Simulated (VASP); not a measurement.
# WS₂: relaxation of the cell

WS₂, P6_3/mmc (no. 194), 6 atoms in the cell. RevPBE; PAW potentials W_sv_GW, S_GW (PBE set).

What the run is for: choice of potentials; Relaxation passes: 2.

## Input

INCAR.step1:
```
SYSTEM = WS2
ALGO = Normal
EDIFF = 1E-7
EDIFFG = -0.005
EFERMI = MIDGAP
ENCUT = 500
GGA = RE
GGA_COMPAT = .FALSE.
IBRION = 2
ISIF = 3
ISMEAR = 0
LASPH = .TRUE.
LCHARG = .FALSE.
LREAL = .FALSE.
LWAVE = .FALSE.
NELM = 120
NELMIN = 4
NSW = 60
PREC = Accurate
SIGMA = 0.03
```

INCAR.step3, as INCAR.step1 but for:
```
- EDIFFG = -0.005
- IBRION = 2
- ISIF = 3
- NELMIN = 4
- NSW = 60
+ ISIF = 2
```

KPOINTS:
```
k-points
0
Gamma
  8 8 2
```

POSCAR.step1:
```
WS2
1.0
    3.1800000000      0.0000000000      0.0000000000
   -1.5900000000      2.7539607840      0.0000000000
    0.0000000000      0.0000000000     12.5000000000
W S
2 4
Direct
    0.6666666667      0.3333333333      0.7500000000
    0.3333333333      0.6666666667      0.2500000000
    0.6666666667      0.3333333333      0.3750000000
    0.3333333333      0.6666666667      0.8750000000
    0.6666666667      0.3333333333      0.1250000000
    0.3333333333      0.6666666667      0.6250000000
```

Commands (each step's output is kept before the next begins):
```
cat potpaw_PBE.64/W_sv_GW/POTCAR potpaw_PBE.64/S_GW/POTCAR > POTCAR
cp INCAR.step1 INCAR
cp POSCAR.step1 POSCAR
mpirun -np 1 vasp_std > vasp.out
cp CONTCAR POSCAR
mpirun -np 1 vasp_std > vasp.out
cp CONTCAR POSCAR
cp INCAR.step3 INCAR
mpirun -np 1 vasp_std > vasp.out
```

## Result

- Volume (A^3): 132.587
- Pressure left (GPa): 0.00
- Ionic steps: 56
- SCF steps in all: 729

Ionic steps, some left out (each pass sets up its plane waves anew for its first cell):

| Pass | Energy (eV) | Largest force (eV/A) | Volume (A^3/atom) | Pressure (GPa) | SCF steps |
|---|---|---|---|---|---|
| 1 | -49.12908 | 0.1954 | 18.2450 | 3.75 | 23 |
| 1 | -49.15754 | 0.2694 | 18.6250 | 0.11 | 18 |
| 1 | -49.19812 | 0.1041 | 19.1444 | -0.13 | 16 |
| 1 | -49.22699 | 0.1380 | 20.0077 | -0.23 | 14 |
| 1 | -49.26624 | 0.1345 | 20.6482 | -0.77 | 15 |
| 1 | -49.27322 | 0.2110 | 20.9407 | -0.76 | 18 |
| 1 | -49.27830 | 0.0422 | 20.9556 | 0.50 | 8 |
| 1 | -49.28367 | 0.0824 | 21.3458 | 0.49 | 17 |
| 1 | -49.28545 | 0.0248 | 21.5438 | -0.25 | 15 |
| 1 | -49.28711 | 0.0737 | 21.6481 | -0.22 | 15 |
| 1 | -49.28974 | 0.0026 | 22.0634 | -0.02 | 16 |
| 1 | -49.28977 | 0.0007 | 22.0884 | -0.02 | 12 |
| 1 | -49.28979 | 0.0021 | 22.1176 | 0.02 | 10 |
| 2 | -49.35897 | 0.0055 | 22.1176 | -0.09 | 20 |
| 2 | -49.35891 | 0.0313 | 22.0760 | 0.17 | 17 |
| 2 | -49.35899 | 0.0080 | 22.1024 | 0.00 | 11 |
| 2 | -49.35900 | 0.0070 | 22.1035 | -0.01 | 6 |
| 2 | -49.35900 | 0.0073 | 22.1031 | -0.01 | 4 |
| 2 | -49.35900 | 0.0077 | 22.1028 | -0.00 | 4 |
| 2 | -49.35900 | 0.0041 | 22.0979 | 0.00 | 10 |

The volume after each pass is 22.1176, 22.0979 A^3/atom.

Limits: The layers (or molecules) are held by dispersion, which revPBE lacks or has only in part, so their distance isn't the crystal's.

VASP 6.6.1 took 3102 s on 1 core (Intel Xeon Platinum 8488C (Sapphire Rapids)), a shared host.
